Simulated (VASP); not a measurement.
# ZnSnN2 (Amm2) in VASP: further runs

The runs below take ZnSnN2 through relaxation of cell and atoms, with PBE.

Program: VASP 6.6.1. These are calculated values, not measurements. Logs are shortened: lines on timing, memory, paths and dates and some standing lists are left out, and cuts for length are marked.

### 1 Starting point

It takes space group Amm2 (No. 38, orthorhombic). Conventional cell: a = 3.407 Å, b = 3.640 Å, c = 9.690 Å, α = 90.00°, β = 90.00°, γ = 90.00°. Around Zn (site symmetry mm2) lie 7 N at 2.61 to 2.98 Å. Around Sn (site symmetry mm2) lie 7 N at 2.66 to 2.85 Å. N (site symmetry mm2) has 2 N at 2.01 Å as nearest neighbours. Around N (site symmetry mm2) lie 2 N at 2.01 Å.

The cell was built by a generator and needn't be a form met in nature.

### 2 Relaxation of cell and atoms, PBE

File INCAR:

```
ALGO = Fast
EDIFF = 1E-4
EDIFFG = -0.08
ENCUT = 520
GGA = PE
IBRION = 2
ISIF = 3
ISMEAR = 0
KPAR = 2
LASPH = T
LCHARG = F
LREAL = F
LWAVE = F
NELM = 60
NSW = 24
PREC = Normal
SIGMA = 0.15
```

File KPOINTS:

```
k-points
0
Gamma
  5 5 5
```

File POSCAR:

```
ZnSnN2
1.0
    3.4069340000      0.0000000000      0.0000000000
    0.0000000000      1.8198415400      4.8450287900
    0.0000000000     -1.8198415400      4.8450287900
Zn Sn N
1 1 2
Direct
    0.5000000000      0.8588278300      0.8588278300
    0.0000000000      0.1474958500      0.1474958500
    0.0000000000      0.4420661000      0.4420661000
    0.5000000000      0.5516102300      0.5516102300
```

Potentials or basis: VASP PAW PBE potentials, release 64 (Zn, Sn_d, N).

On the command line:

```sh
$ cat potpaw_PBE.64/Zn/POTCAR potpaw_PBE.64/Sn_d/POTCAR potpaw_PBE.64/N/POTCAR > POTCAR
$ mpirun -np 2 vasp_std > vasp.out
```

OUTCAR:

```text
EDIFF = 1E-4
   EDIFFG = -0.08
   ENCUT = 520
   GGA = PE
   IBRION = 2
   ISIF = 3
   ISMEAR = 0
   LASPH = T
   LREAL = F
   NELM = 60
   NSW = 24
   PREC = Normal

 ion  position               nearest neighbor table
   1  0.500  0.859  0.859-   2 3.23   2 3.23   2 3.23   2 3.23   2 3.28   2 3.28
   2  0.000  0.147  0.147-   4 2.66   4 2.66   4 2.66   4 2.66   3 2.70   3 2.70   1 3.23   1 3.23
                             1 3.23   1 3.23   1 3.28   1 3.28
   3  0.000  0.442  0.442-   2 2.70   2 2.70
   4  0.500  0.552  0.552-   2 2.66   2 2.66   2 2.66   2 2.66

  LATTYP: Found a base centered orthorhombic cell.
 ALAT       =     3.6396830800
 B/A-ratio  =     2.6623355295
 C/A-ratio  =     0.9360523774

  Lattice vectors:

 A1 = (   0.0000000000,   1.8198415400,  -4.8450287900)
 A2 = (   0.0000000000,   1.8198415400,   4.8450287900)
 A3 = (   3.4069340000,   0.0000000000,   0.0000000000)

Analysis of symmetry for initial positions (statically):
=====================================================================
 Subroutine PRICEL returns:
 Original cell was already a primitive cell.

 Routine SETGRP: Setting up the symmetry group for a
 base centered orthorhombic supercell.

 Subroutine GETGRP returns: Found  4 space group operations
 (whereof  4 operations were pure point group operations)
 out of a pool of  8 trial point group operations.

The static configuration has the point symmetry C_2v.

Analysis of symmetry for dynamics (positions and initial velocities):
=====================================================================
 Subroutine PRICEL returns:
 Original cell was already a primitive cell.

 Routine SETGRP: Setting up the symmetry group for a
 base centered orthorhombic supercell.

 Subroutine GETGRP returns: Found  4 space group operations
 (whereof  4 operations were pure point group operations)
 out of a pool of  8 trial point group operations.

The dynamic configuration has the point symmetry C_2v.

 Subroutine INISYM returns: Found  4 space group operations
 (whereof  4 operations are pure point group operations),
 and found     1 'primitive' translations

----------------------------------------------------------------------------------------

                                     Primitive cell

  volume of cell :      60.0791

  direct lattice vectors                    reciprocal lattice vectors
     3.406934000  0.000000000  0.000000000     0.293519041  0.000000000  0.000000000
     0.000000000  1.819841540  4.845028790     0.000000000  0.274749196  0.103198561
     0.000000000 -1.819841540  4.845028790     0.000000000 -0.274749196  0.103198561

  length of vectors
     3.406934000  5.175531587  5.175531587     0.293519041  0.293491165  0.293491165

  position of ions in fractional coordinates (direct lattice)
     0.500000000  0.858827830  0.858827830
     0.000000000  0.147495850  0.147495850
     0.000000000  0.442066100  0.442066100
     0.500000000  0.551610230  0.551610230

  ion indices of the primitive-cell ions
   primitive index   ion index
                 1           1
                 2           2
                 3           3
                 4           4

----------------------------------------------------------------------------------------

 KPOINTS: k-points

Automatic generation of k-mesh.
 Grid dimensions read from file:
 generate k-points for:    5    5    5

 Generating k-lattice:

  Cartesian coordinates                     Fractional coordinates (reciprocal lattice)
     0.058703808  0.000000000  0.000000000     0.200000000  0.000000000  0.000000000
     0.000000000  0.054949839  0.020639712     0.000000000  0.200000000  0.000000000
     0.000000000 -0.054949839  0.020639712     0.000000000  0.000000000  0.200000000

  Length of vectors
     0.058703808  0.058698233  0.058698233

  Shift w.r.t. Gamma in fractional coordinates (k-lattice)
     0.000000000  0.000000000  0.000000000

 Subroutine IBZKPT returns following result:
 ===========================================

 Found     27 irreducible k-points:

 Following reciprocal coordinates:
            Coordinates               Weight
  0.000000  0.000000  0.000000      1.000000
  0.200000  0.000000  0.000000      2.000000
  0.400000  0.000000  0.000000      2.000000
  0.000000  0.200000  0.000000      4.000000
  0.200000  0.200000  0.000000      8.000000
  0.400000  0.200000  0.000000      8.000000
[... 16 lines left out ...]
  0.200000  0.400000  0.400000      4.000000
  0.400000  0.400000  0.400000      4.000000
 [... further k-points ...]
   k-points           NKPTS =     27   k-points in BZ     NKDIM =     27   number of bands    NBANDS=     22
   number of dos      NEDOS =    301   number of ions     NIONS =      4
   total plane-waves  NPLWV =  18000
   dimension x,y,z NGX =    20 NGY =   30 NGZ =   30
   dimension x,y,z NGXF=    40 NGYF=   60 NGZF=   60
   ions per type =               1   1   2
   NGX,Y,Z   is equivalent  to a cutoff of   9.76,  9.64,  9.64 a.u.
   NGXF,Y,Z  is equivalent  to a cutoff of  19.52, 19.27, 19.27 a.u.
 SYSTEM =  unknown system
   PREC   = normal    normal or accurate (medium, high low for compatibility)
   ISTART =      0    job   : 0-new  1-cont  2-samecut
   ICHARG =      2    charge: 1-file 2-atom 10-const
   ISPIN  =      1    spin polarized calculation?
   LNONCOLLINEAR =      F non collinear calculations
   LSORBIT =      F    spin-orbit coupling
   LASPH  =      T    aspherical Exc in radial PAW
   ENCUT  =  520.0 eV  38.22 Ry    6.18 a.u.   6.33  9.62  9.62*2*pi/ulx,y,z
   NELM   =     60;   NELMIN=  2; NELMDL= -5     # of ELM steps
   EDIFF  = 0.1E-03   stopping-criterion for ELM
   LREAL  =      F    real-space projection
   EDIFFG = -.8E-01   stopping-criterion for IOM
   NSW    =     24    number of steps for IOM
   IBRION =      2    ionic relax: 0-MD 1-quasi-New 2-CG
   NFREE  =      1    steps in history (QN), initial steepest desc. (CG)
   ISIF   =      3    stress and relaxation
   ISYM   =      2    0-nonsym 1-usesym 2-fastsym
   POTIM  = 0.5000    time-step for ionic-motion
   TEBEG  =    0.0;   TEEND  =   0.0 temperature during run
   PSTRESS=    0.0 pullay stress
   NELECT =      36.0000    total number of electrons
   NUPDOWN=      -1.0000    fix difference up-down
   EMIN   =  10.00;   EMAX   =-10.00  energy-range for DOS
   EFERMI =   0.00;   METHOD = LEGACY
   ISMEAR =     0;   SIGMA  =   0.15  broadening in eV -4-tet -1-fermi 0-gaus
   EFERMI_NEDOS =   21; number of points for ismear=-14 and -15
   IALGO  =     68    algorithm
   IMIX   =      4    mixing-type and parameters
     AMIX     =   0.40;   BMIX     =  1.00
     AMIX_MAG =   1.60;   BMIX_MAG =  1.00
  volume/ion in A,a.u.               =      15.02       101.36
  Fermi-wavevector in a.u.,A,eV,Ry     =   1.380176  2.608154 25.917542  1.904886
  Thomas-Fermi vector in A             =   2.505077
   LORBIT       =      0    0 simple, 1 ext, 2 COOP (PROOUT), +10 PAW based schemes
   GGA     = PE    functional components
   LHFCALC =     F    Hartree Fock is set to
   AEXX    =    0.0000 exact exchange contribution
   IVDW    =     0    specifies the selected vdW correction
   LEPSILON=     F    determine dielectric tensor
   LRPA    =     F    only Hartree local field effects (RPA)
 conjugate gradient relaxation of ions
 non-spin polarized calculation
 RMM-DIIS sequential band-by-band and
 Gauss-broadening in eV      SIGMA  =   0.15
  energy-cutoff  :      520.00
  volume of cell :       60.08
 maximum number of plane-waves:      1635
   NGX = 13   NGY = 19   NGZ = 19

--------------------------------------- Ionic step        1  -------------------------------------------

 number of electron      36.0000011 magnetization

 Free energy of the ion-electron system (eV)
  ---------------------------------------------------
  ext. energy  EPLUGINS =         0.00000000
  ---------------------------------------------------
  free energy    TOTEN  =       -15.68628002 eV

  energy without entropy =      -15.66509773  energy(sigma->0) =      -15.67568887

------------------------ aborting loop because EDIFF is reached ----------------------------------------

  FORCE on cell =-STRESS in cart. coord.  units (eV):
  Direction    XX          YY          ZZ          XY          YZ          ZX
  --------------------------------------------------------------------------------------
  -------------------------------------------------------------------------------------
  Total       -2.3476297     -3.8534965     -2.2069437      0.0000000      0.0000000      0.0000000
  in kB      -62.6060815   -102.7642119    -58.8542988      0.0000000      0.0000000      0.0000000
  external PRESSURE =     -74.7415307 kB  Pullay stress =       0.0000000 kB
[... 95 lines left out ...]
  FREE ENERGIE OF THE ION-ELECTRON SYSTEM (eV)
  ---------------------------------------------------
  free  energy   TOTEN  =       -15.8576074801 eV

  energy  without entropy=      -15.8397315598  energy(sigma->0) =      -15.84866952

[... ionic steps 4 to 10 ...]

--------------------------------------- Ionic step       11  -------------------------------------------

 number of electron      35.9999968 magnetization

------------------------ aborting loop because EDIFF is reached ----------------------------------------

  FORCE on cell =-STRESS in cart. coord.  units (eV):
  Direction    XX          YY          ZZ          XY          YZ          ZX
  --------------------------------------------------------------------------------------
  -------------------------------------------------------------------------------------
  Total       -0.0571905     -0.0496089      0.0680726      0.0000000      0.0000000      0.0000000
  in kB       -1.6253998     -1.4099254      1.9346806      0.0000000      0.0000000      0.0000000
  external PRESSURE =      -0.3668815 kB  Pullay stress =       0.0000000 kB
[... 61 lines left out ...]
  energy  without entropy=      -16.1344554135  energy(sigma->0) =      -16.14219092

--------------------------------------- Ionic step       13  -------------------------------------------

 number of electron      35.9999966 magnetization

 Free energy of the ion-electron system (eV)
  ---------------------------------------------------
  ext. energy  EPLUGINS =         0.00000000
  ---------------------------------------------------
  free energy    TOTEN  =       -16.15001832 eV

  energy without entropy =      -16.13443428  energy(sigma->0) =      -16.14222630

 E-fermi :   6.1358     XC(G=0): -11.1768

 val. band max:        6.0876121209   @ k =   0.2000   0.4000   0.4000
 cond. band min:       6.1956259821   @ k =   0.0000   0.0000   0.0000
 fundamental gap:      0.1080138611
 Fermi energy:         6.1357792480

 k-point     1 :       0.0000    0.0000    0.0000
  band No.  band energies     occupation
      1     -15.6541      2.00000
      2     -15.5001      2.00000
      3     -15.4558      2.00000
      4     -15.4168      2.00000
      5     -15.4153      2.00000
      6     -11.1753      2.00000
[... 574 lines left out ...]
      6      -9.6159      2.00000
[... 14 lines left out ...]
     21       8.8407      0.00000
     22       9.5023      0.00000

 [... further k-points ...]

------------------------ aborting loop because EDIFF is reached ----------------------------------------

  FORCE on cell =-STRESS in cart. coord.  units (eV):
  Direction    XX          YY          ZZ          XY          YZ          ZX
  --------------------------------------------------------------------------------------
  -------------------------------------------------------------------------------------
  Total        0.1855372      0.2166536      0.3139116      0.0000000      0.0000000      0.0000000
  in kB        5.2757851      6.1605879      8.9261358      0.0000000      0.0000000      0.0000000
  external PRESSURE =       6.7875030 kB  Pullay stress =       0.0000000 kB
[... 19 lines left out ...]
  FREE ENERGIE OF THE ION-ELECTRON SYSTEM (eV)
  ---------------------------------------------------
  free  energy   TOTEN  =       -16.1500183223 eV

  energy  without entropy=      -16.1344342838  energy(sigma->0) =      -16.14222630

 reached required accuracy - stopping structural energy minimisation
```

Wall time 50 s (2 MPI ranks of Intel Xeon 6975P-C (Granite Rapids), shared host); peak memory 0.17 GiB.

Results:

* Free energy: -16.1500 eV
* Relaxed volume: 14.09 Å³/atom
* Relaxed cell: a = 3.561 Å, b = 5.260 Å, c = 5.260 Å, α = 34.88°, β = 90.00°, γ = 90.00°
* Space group after relaxing (to 0.05 Å): Amm2 (No. 38)
* Energy gained by relaxing: 115.9 meV/atom
* Ionic steps: 13
* Pressure after relaxing: 0.7 GPa
* Largest force after relaxing: 0.080 eV/Å
* Band gap on the k mesh: none (metal or under the smearing width)

Forces in eV/Å, atoms in the order of the input:
```
Zn   0.000  0.000  0.002
Sn   0.000  0.000  0.080
N    0.000  0.000 -0.017
N    0.000  0.000 -0.064
```

Stress tensor (GPa, compression positive):
```
0.53 0.00 0.00
0.00 0.62 0.00
0.00 0.00 0.89
```

Step by step:
| step | energy change (eV) | largest force (eV/Å) | pressure (GPa) | volume (Å³) |
| --- | --- | --- | --- | --- |
| 1 | 0.0000 | 0.5108 | -7.47 | 60.08 |
| 2 | -0.1713 | 0.2948 | 1.74 | 54.18 |
| 3 | -0.1713 | 0.3308 | 0.65 | 54.33 |
| 4 | -0.2606 | 0.3437 | 1.20 | 53.84 |
| 5 | -0.3670 | 0.3278 | 4.74 | 52.05 |
| 6 | -0.3797 | 0.3955 | 3.69 | 52.59 |
| 7 | -0.4164 | 0.4911 | -1.54 | 55.62 |
| 8 | -0.4179 | 0.4873 | -1.06 | 55.08 |
| 9 | -0.4550 | 0.1912 | -0.03 | 55.81 |
| 10 | -0.4633 | 0.0992 | 0.57 | 56.26 |
| 11 | -0.4638 | 0.1208 | -0.04 | 56.37 |
| 12 | -0.4636 | 0.0845 | 0.09 | 56.31 |
| 13 | -0.4637 | 0.0795 | 0.68 | 56.34 |

Final structure:
```
Zn Sn N
1.0
     3.56127    0.00000    0.00000
     0.00000    1.57638    5.01832
     0.00000   -1.57638    5.01832
Zn Sn N
1 1 2
Cartesian
  1.7806 0.0000 8.8424
  0.0000 0.0000 1.3350
  0.0000 0.0000 4.4916
  1.7806 0.0000 5.4043
```

Caveat: the k mesh is coarse (spacing up to 0.37 Å⁻¹), so the values aren't converged; the relaxation stopped at a loose force limit of 0.08 eV/Å, so its end isn't a converged minimum.

### 3 Relaxation of cell and atoms, PBE

This run uses another cell than the first one, of 16.39 Å³/atom, 1.091 times its volume.

INCAR is that of step 2.

KPOINTS is that of step 2.

File POSCAR:

```
ZnSnN2
1.0
   -2.1312123700      2.1312123700      3.6082896700
    2.1312123700     -2.1312123700      3.6082896700
    2.1312123700      2.1312123700     -3.6082896700
Zn Sn N
1 1 2
Direct
    0.0000000000      0.0000000000      0.0000000000
    0.5000000000      0.5000000000      0.0000000000
    0.2116059800      0.2116059800      0.0000000000
    0.7883940200      0.7883940200      0.0000000000
```

Potentials or basis: VASP PAW PBE potentials, release 64 (Zn, Sn_d, N).

On the command line:

```sh
$ cat potpaw_PBE.64/Zn/POTCAR potpaw_PBE.64/Sn_d/POTCAR potpaw_PBE.64/N/POTCAR > POTCAR
$ mpirun -np 2 vasp_std > vasp.out
```

Run time: 82 s. Hardware: 2 MPI ranks of Intel Xeon 6975P-C (Granite Rapids), shared host; peak memory 0.17 GiB.

It converged, with:

```
Free energy                            : -15.8578 eV
Relaxed volume                         : 22.83 Å³/atom
Relaxed cell                           : a = 5.073 Å, b = 5.073 Å, c = 5.073 Å, α = 120.69°, β = 120.69°, γ = 88.81°
Space group after relaxing (to 0.05 Å) : I4/mmm (No. 139)
Energy gained by relaxing              : 708.1 meV/atom
Ionic steps                            : 22
Pressure after relaxing                : -0.2 GPa
Largest force after relaxing           : 0.006 eV/Å
Band gap on the k mesh                 : none (metal or under the smearing width)
```

Forces on the atoms (eV/Å):
```
Zn   0.000  0.000  0.000
Sn   0.000  0.000  0.000
N    0.000  0.000 -0.006
N    0.000  0.000  0.006
```

Step by step:
| step | energy change (eV) | largest force (eV/Å) | pressure (GPa) | volume (Å³) |
| --- | --- | --- | --- | --- |
| 1 | 0.0000 | 11.1698 | 27.12 | 65.56 |
| 2 | 0.4534 | 0.9626 | -11.12 | 93.00 |
| 3 | 0.0164 | 0.5542 | -10.72 | 88.67 |
| 4 | -0.4117 | 0.1456 | -10.32 | 84.99 |
| 5 | -1.7209 | 0.5746 | -5.99 | 75.13 |
| 6 | -2.1628 | 0.2168 | -0.16 | 70.31 |
| 7 | -2.1549 | 1.1255 | 3.41 | 68.85 |
| 8 | -2.1739 | 0.5392 | 1.49 | 69.69 |
| 9 | -2.1739 | 0.5933 | 1.83 | 69.61 |
| 10 | -2.3338 | 0.4270 | 2.29 | 71.38 |
| 11 | -2.3854 | 3.0170 | 11.56 | 76.41 |
| 12 | -2.4791 | 0.1032 | 4.89 | 73.31 |
| 13 | -2.5208 | 1.1553 | 7.60 | 74.88 |
| 14 | -2.5631 | 1.3599 | 7.00 | 76.36 |
| 15 | -2.6173 | 1.7839 | 6.59 | 79.13 |
| 16 | -2.6457 | 2.5836 | 5.93 | 84.80 |
| 17 | -2.7883 | 1.3733 | 1.66 | 89.14 |
| 18 | -2.8153 | 0.7156 | -1.08 | 92.03 |
| 19 | -2.8151 | 0.7571 | -0.84 | 91.88 |
| 20 | -2.8267 | 0.4604 | -0.25 | 91.56 |
| 21 | -2.8319 | 0.0901 | 0.37 | 91.16 |
| 22 | -2.8324 | 0.0062 | -0.22 | 91.31 |

Final structure:
```
CELL_PARAMETERS angstrom
-2.50987 2.50987 3.62378
2.50987 -2.50987 3.62378
2.50987 2.50987 -3.62378
ATOMIC_POSITIONS crystal
Zn 0.00000 0.00000 0.00000
Sn 0.50000 0.50000 0.00000
N 0.24382 0.24382 0.00000
N 0.75618 0.75618 0.00000
```

Levels at points of the mesh, in eV from the Fermi level:
| k point | band 16 | band 17 | band 18 | band 19 | band 20 | band 21 |
| --- | --- | --- | --- | --- | --- | --- |
| (0.00, 0.00, 0.00) | -1.37 | -1.31 | -0.91 | -0.91 | 1.39 | 1.39 |

Caveat: the k mesh is coarse (spacing up to 0.42 Å⁻¹), so the values aren't converged; the volume moved by over 15 % at a fixed basis, so the end points are rough; the relaxation stopped at a loose force limit of 0.08 eV/Å, so its end isn't a converged minimum.

[end of part 1 of 2]
